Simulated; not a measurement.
Rocksalt CsBr, relaxed with r2SCAN, was run in a plane-wave code under altered settings. All numbers are computed, without spin polarisation but where a row says otherwise.

```yaml
crystal:
  lattice:
    - [0.00000, 3.65696, 3.65696]
    - [3.65696, 0.00000, 3.65696]
    - [3.65696, 3.65696, 0.00000]
  atoms:
    - { symbol: Cs, position: [0.00000, 0.00000, 0.00000] }
    - { symbol: Br, position: [0.50000, 0.50000, 0.50000] }
```

The base run's other keys:
```yaml
kpoints:
  mp_grid: { grid: [4, 4, 4] }
hamiltonian:
  xc: hse06
scf:
  occupations: { method: fixed }
  n_extra_bands: 4
```

It takes 11 iterations with 1917 plane waves at 420 eV and 8 k points, and leaves a mean stress of +0.18 GPa. The gap over this mesh is 5.468 eV. It ran on 4 threads of Arm Neoverse N1 (shared host).

Outcomes, with energy and stress as changes against the base:

| setting | outcome | ΔF (meV/atom) | Δ mean stress (GPa) | gap on the mesh (eV) | iterations | wall time |
| --- | --- | --- | --- | --- | --- | --- |
| hamiltonian.xc: hiss | refused | – | – | – | – | 2.8 s |
| PBE hybrid, exx coeff 0.3, omega 0.2078 1/Å | converged | – | 0.0 | 5.697 | 11 | 14 s |
| PBE hybrid, exx coeff 1.0, omega 0.5 1/Å | converged | – | -0.5 | 6.662 | 20 | 18 s |
| hamiltonian.xc: cam_b3lyp | converged | – | +0.2 | 8.186 | 12 | 17 s |
| basis.xc_grid: 3 | converged | 0.0 | 0.0 | 5.468 | 11 | 14 s |

A dash marks a value that wasn't obtained or can't be compared. Stress is positive in compression. The base took 13 s.

- hamiltonian.xc: hiss. It is rejected at once. Error: inconsistent input (scf.exx.singularity, hamiltonian.xc): left to auto with a screened hybrid — auto would keep the own limit of the kernel of several ranges that all end (none), and with it the interaction's periodic images, which move energies and levels by what the mesh and the cell leave; type `singularity […]
- PBE hybrid, exx coeff 0.3, omega 0.2078 1/Å. That is 30 % exact exchange, screened with ω = 0.2078 1/Å, against HSE06's 25 % screened at 0.208 1/Å. The mean stress moves by 0.0 GPa and the gap on the mesh by +0.229 eV (to 5.697). Totals of different functionals aren't comparable.
- PBE hybrid, exx coeff 1.0, omega 0.5 1/Å. That is 100 % exact exchange, screened with ω = 0.5 1/Å, against HSE06's 25 % screened at 0.208 1/Å. The mean stress moves by -0.5 GPa and the gap on the mesh by +1.195 eV (to 6.662). Totals of different functionals aren't comparable.
- hamiltonian.xc: cam_b3lyp. The mean stress moves by +0.2 GPa and the gap on the mesh by +2.718 eV (to 8.186). It's another functional on the same cell, so totals aren't comparable.

Within 1 meV an atom, 0.1 GPa and 0.005 eV of the base stay: basis.xc_grid: 3.

The runs are scalar-relativistic, without spin-orbit coupling.

The stress of a hybrid is loosely converged in these runs.

The meshes of the hybrids are coarse, so their gaps aren't converged to the digits shown.
